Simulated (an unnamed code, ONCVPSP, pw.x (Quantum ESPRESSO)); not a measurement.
**Equation-of-state test of one ONCV potential (Li)**

```json
{"Element": "lithium (Li)", "Generator": "ONCVPSP 4.0.1.1 (patched build)", "Type": "optimised norm-conserving Vanderbilt (ONCV)", "Functional": "LDA (Perdew-Wang 92)", "Relativity": "scalar-relativistic", "Frozen core": "[He]", "Valence charge": "1", "Reference configuration": "2s1", "Partial waves": "2s: rc 2.40 bohr, ncon 4, nbas 7, qcut 3.2 1/bohr, 1 projector; p scattering state at 0.3 Ha: rc 2.25 bohr, ncon 5, nbas 9, qcut 4.1 1/bohr, 2 projectors, debl 3 Ha; d scattering state at 0.3 Ha: rc 2.30 bohr, ncon 3, nbas 6, qcut 4.1 1/bohr, 2 projectors, debl 0.9 Ha", "Local potential": "polynomial inside 1.80 bohr (lpopt 3, dvloc0 1 Ha)", "Core correction": "Teter function fitted to the true core (icmod 2), fcfact 0.2"}
```

Atomic tests: cutoffs needed: 2.5 Ha and 3.8 Ha (the cutoffs (Ha) at which the residual kinetic energy of the hardest occupied pseudo-wave falls to 1 and 0.1 mHa per electron) The cutoffs count occupied waves only; projector 2 of the p channel, the hardest unoccupied one, needs 23 Ha at the loose tolerance.; ghost test: no bound ghost flagged; no localised positive-energy state flagged; largest excitation error: +1.8 meV (all-electron minus pseudo) for 2s0 2p1, out of 2 test configurations.

Crystal test: diamond Li in pw.x 7.5, no spin, 8³ k-points, Fermi–Dirac smearing 0.01 Ry, cutoffs 50/200 Ry. The reference is all-electron LAPW (unnamed code) with the same functional, mesh and smearing; V0 and B0 come from Birch–Murnaghan fits to the pressures at five volumes. Errors are pseudo minus all-electron; Δ is the rms difference of the E(V) curves that follow from these fits, minima aligned, over ±6 % about the mean V0. Mesh and smearing are coarse, so the numbers serve the comparison and aren't converged zero-temperature values; the lattice is a test structure that the element need not adopt.

All-electron: a0 = 5.734 Å (V0 = 23.57 Å³/atom), B0 = 5.8 GPa.

**Question.** How far does the potential miss the all-electron equation of state?

**Answer.** mean pressure error (GPa): -0.10; a0 (Å): 5.702; a0 error (%): -0.57; B0 error (%): -0.5; Δ (meV/atom): 0.5. This is a poor potential for the solid.

```json
{"V (Å³/atom)": "22.439", "P all-electron (GPa)": "0.31", "P pseudo (GPa)": "0.19"}
{"V (Å³/atom)": "23.029", "P all-electron (GPa)": "0.14", "P pseudo (GPa)": "0.03"}
{"V (Å³/atom)": "23.620", "P all-electron (GPa)": "-0.01", "P pseudo (GPa)": "-0.11"}
{"V (Å³/atom)": "24.210", "P all-electron (GPa)": "-0.15", "P pseudo (GPa)": "-0.24"}
{"V (Å³/atom)": "24.801", "P all-electron (GPa)": "-0.27", "P pseudo (GPa)": "-0.36"}
```

**Question.** At the middle volume, how do free energy and pressure move when the wave cutoff is lowered (ecutrho kept at four times it)?

**Answer.**

```
cutoff (Ry)  shift of F (meV/atom)  shift of P (GPa)
         22                   +0.4             +0.01
         30                   +0.2             +0.00
         40                   +0.1             +0.00
```

Input at the middle volume:

```
&control
  calculation='scf', prefix='x', pseudo_dir='./', outdir='./tmp', tstress=.true., disk_io='none'
/
&system
  ibrav=0, nat=2, ntyp=1, ecutwfc=50, ecutrho=200, nbnd=8,
  occupations='smearing', smearing='fd', degauss=0.01
/
&electrons
  conv_thr=1e-09, mixing_beta=0.4, electron_maxstep=70
/
ATOMIC_SPECIES
Li 1.0 Li.UPF
CELL_PARAMETERS angstrom
  0.00000000 2.86919433 2.86919433
  2.86919433 0.00000000 2.86919433
  2.86919433 2.86919433 0.00000000
ATOMIC_POSITIONS crystal
Li 0.0000 0.0000 0.0000
Li 0.2500 0.2500 0.2500
K_POINTS automatic
8 8 8 0 0 0
```

```bash
pw.x < Li.scf.in > Li.scf.out
```

Lines of the output:

```
Message from routine setup:
     using ibrav=0 with symmetry is DISCOURAGED, use correct ibrav instead
     lattice parameter (alat)  =       7.6679  a.u.
     unit-cell volume          =     318.7913 (a.u.)^3
     number of electrons       =         2.00
     number of Kohn-Sham states=            8
     kinetic-energy cutoff     =      50.0000  Ry
     charge density cutoff     =     200.0000  Ry
     scf convergence threshold =      1.0E-09
     Exchange-correlation= SLA  PW   NOGX NOGC
     number of k points=    29  Fermi-Dirac smearing, width (Ry)=  0.0100
     iteration #  1     ecut=    50.00 Ry     beta= 0.40
     total energy              =      -1.13510940 Ry
     estimated scf accuracy    <       0.00069193 Ry
     iteration #  2     ecut=    50.00 Ry     beta= 0.40
     total energy              =      -1.13504604 Ry
     estimated scf accuracy    <       0.00022332 Ry
     iteration #  3     ecut=    50.00 Ry     beta= 0.40
     total energy              =      -1.13505138 Ry
     estimated scf accuracy    <       0.00000024 Ry
     iteration #  4     ecut=    50.00 Ry     beta= 0.40
     total energy              =      -1.13505150 Ry
     estimated scf accuracy    <       0.00000001 Ry
     iteration #  5     ecut=    50.00 Ry     beta= 0.40
     the Fermi energy is     0.2036 ev
!    total energy              =      -1.13505151 Ry
     estimated scf accuracy    <          2.0E-10 Ry
     smearing contrib. (-TS)   =      -0.00334060 Ry
     The total energy is F=E-TS. E is the sum of the following terms:
     one-electron contribution =       0.73510070 Ry
     hartree contribution      =       0.00097776 Ry
     xc contribution           =      -0.87428023 Ry
     ewald contribution        =      -0.99350914 Ry
     convergence has been achieved in   5 iterations
          total   stress  (Ry/bohr**3)                   (kbar)     P=       -1.09
     Message from routine punch:
     Nothing written, as per user request (disk_io='none')
```

The run at the middle volume (29 k-points, 5 iterations) took about 10 s on one core of a shared host (Neoverse-N1, 64 threads, 124 GiB, load 58).
